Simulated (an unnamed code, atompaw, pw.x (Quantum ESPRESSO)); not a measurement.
# lithium: does the PAW (atompaw) potential hold in the solid?

- Element: Li
- Generator: atompaw 4.2.0.5
- Type: PAW
- Functional: LDA (PW92)
- Relativity: scalar-relativistic
- Frozen core: [He]
- Valence charge: 1
- Reference configuration: 2s1 2p0
- Partial waves: 2s (bound): rc 3.00 bohr; 2s channel at 0.4 Ry: rc 2.20 bohr; 2p (bound, empty): rc 3.00 bohr; 2p channel at 4.3 Ry: rc 3.00 bohr; 3d channel at 0.15 Ry: rc 3.00 bohr; 3d channel at 1 Ry: rc 3.00 bohr
- Local potential: bessel scheme, radius 2.80 bohr
- Core correction: smooth core density matched at 1.80 bohr
- Augmentation charge: besselshape compensation charge, radius 2.20 bohr; PAW radius 3.00 bohr; waves and projectors: custom polynom vanderbiltortho

Crystal test: bcc Li in pw.x 7.5, no spin, 14³ k-points, Fermi–Dirac smearing 0.01 Ry, cutoffs 40/400 Ry. The reference is all-electron LAPW (unnamed code) with the same functional, mesh and smearing; V0 and B0 come from Birch–Murnaghan fits to the pressures at five volumes. Errors are pseudo minus all-electron; Δ is the rms difference of the E(V) curves that follow from these fits, minima aligned, over ±6 % about the mean V0. Mesh and smearing are coarse, so the numbers serve the comparison and aren't converged zero-temperature values; the lattice is a test structure that the element need not adopt.

All-electron: a0 = 3.366 Å (V0 = 19.06 Å³/atom), B0 = 15.0 GPa.

Problem. How far does the potential miss the all-electron equation of state?

Solution. mean pressure error (GPa): +0.29; a0 (Å): 3.387; a0 error (%): +0.64; B0 error (%): -2.3; Δ (meV/atom): 1.2. The largest radius (3.00 bohr) exceeds half the bond length (2.76 bohr), so the spheres overlap, which is one possible source of error among others. This is a poor potential for the solid.

| V (Å³/atom) | P all-electron (GPa) | P pseudo (GPa) |
| --- | --- | --- |
| 18.133 | 0.82 | 1.14 |
| 18.610 | 0.38 | 0.68 |
| 19.087 | -0.02 | 0.27 |
| 19.564 | -0.37 | -0.10 |
| 20.041 | -0.69 | -0.43 |

Problem. At the middle volume, how do free energy and pressure move when the wave cutoff is lowered (ecutrho held at 400 Ry)?

Solution.

| cutoff (Ry) | shift of F (meV/atom) | shift of P (GPa) |
| --- | --- | --- |
| 18 | +0.1 | -0.00 |
| 24 | +0.0 | +0.00 |
| 32 | +0.0 | +0.00 |

The run at the middle volume (104 k-points, 6 iterations) took about 5.5 s on one core of a shared host (Intel(R) Xeon(R) 6975P-C, 192 threads, 378 GiB, load 72).
